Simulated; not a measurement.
# A free layer of AlN

An exercise on one series of results from a longer session: the logs are not shown, and one member is left open.

Method: DFT PBE+D3(BJ), scalar-relativistic, plane waves, PAW.

2 further runs of the same task are left out: 2 set aside as unsound or not needed.

### Starting point

It takes space group P-6m2 (No. 187, hexagonal). The conventional cell has a = 3.121 Å, b = 3.121 Å, c = 28.000 Å, α = 90.00°, β = 90.00°, γ = 120.00°. Al (site symmetry -6m2) has 3 N at 1.80 Å as nearest neighbours. Around N (site symmetry -6m2) lie 3 Al at 1.80 Å.

Structure file:

```cif
data_structure
_symmetry_space_group_name_H-M 'P 1'
_symmetry_Int_Tables_number 1
_cell_length_a 3.1214
_cell_length_b 3.1214
_cell_length_c 28.0000
_cell_angle_alpha 90.000
_cell_angle_beta 90.000
_cell_angle_gamma 120.000
_cell_volume 236.26
loop_
_atom_site_label
_atom_site_type_symbol
_atom_site_fract_x
_atom_site_fract_y
_atom_site_fract_z
_atom_site_occupancy
Al1 Al 0.33333 0.66667 0.50000 1
N1 N 0.66667 0.33333 0.50000 1
```

This is the layer as relaxed in an earlier run (-923.4180 eV a cell), gap on the mesh 2.92 eV, ionisation potential 5.32 eV, electron affinity 2.40 eV.

Set-up of the first run:

The sheet is isolated along c: the input cuts the Coulomb interaction between periodic copies.

Input file input.yaml:

```yaml
crystal:
  lattice:
    - [3.1214342925, 0.0, 0.0]
    - [-1.5607171463, 2.7032413935, 0.0]
    - [0.0, 0.0, 28.0]
  atoms:
    - { symbol: Al, position: [0.3333333333, 0.6666666667, 0.5] }
    - { symbol: "N", position: [0.6666666667, 0.3333333333, 0.5] }
  periodic: [true, true, false]
basis:
  ecutwfc: 420
kpoints:
  mp_grid: { grid: [9, 9, 1] }
  band_path:
    path:
      - [0, 0, 0]
      - [0.5, 0, 0]
      - [0.333333333333, 0.333333333333, 0]
      - [0, 0, 0]
    npoints: 16
hamiltonian:
  xc: pbe
  dispersion: d3bj
scf:
  occupations: { method: gaussian, width: 0.02 }
output:
  forces: true
  stress: true
  eigenvalues: true
  populations: true
  dos: { projected: true, de: 0.02, nscf_kmesh: { grid: [18, 18, 1] } }
  bader: true
```

Steps of the session up to this table: Bands, density of states and charges of the sheet; Biaxial strain: +2 %; -2 % Biaxial strain; Biaxial strain: +4 %; -4 % Biaxial strain; +7 % Biaxial strain.

One table of the session follows, with a row left open; its other results are not shown here.

```
strain (%)  energy (meV/cell)
        -4              198.1
        -2               46.7
         0                0.0
        +2                  ?
        +4              157.5
        +7              444.1
```

Estimate the missing values for strain (%) = +2.

Worked estimate for «energy (meV/cell)». A straight line through the neighbours (0, 0.0) and (4, 157.5) gives 0.0 + (157.5 − 0.0) × (2 − 0) / (4 − 0) = 78.8; a parabola fitted to 4 rows on both sides gives 44.0.

**Answer.** energy (meV/cell): 41.7. In «energy (meV/cell)» the line misses by +37.1 and the parabola by +2.3.

Caveats from the session: Atoms relax at each strain within the cell's symmetry; the sheet stays flat, and buckling was not tested. Warnings in the runs' records: stress scf threshold loose, structure snapped to symmetry.

Timing: 8 of the runs behind this (inputs of 2 atoms) took 5.9 to 60 s of wall time each (median 7.3 s), on one thread of Intel Xeon 6975P-C (Granite Rapids), where recorded. Among them: PBE+D3(BJ) cell relaxation, 5.9 s; PBE+D3(BJ) relaxation (5 runs), 6.4 to 7.8 s each; PBE+D3(BJ) single point, 60 s. The times give a sense of scale, and aren't a controlled comparison. Some hosts were shared with other jobs. The program was a development build.
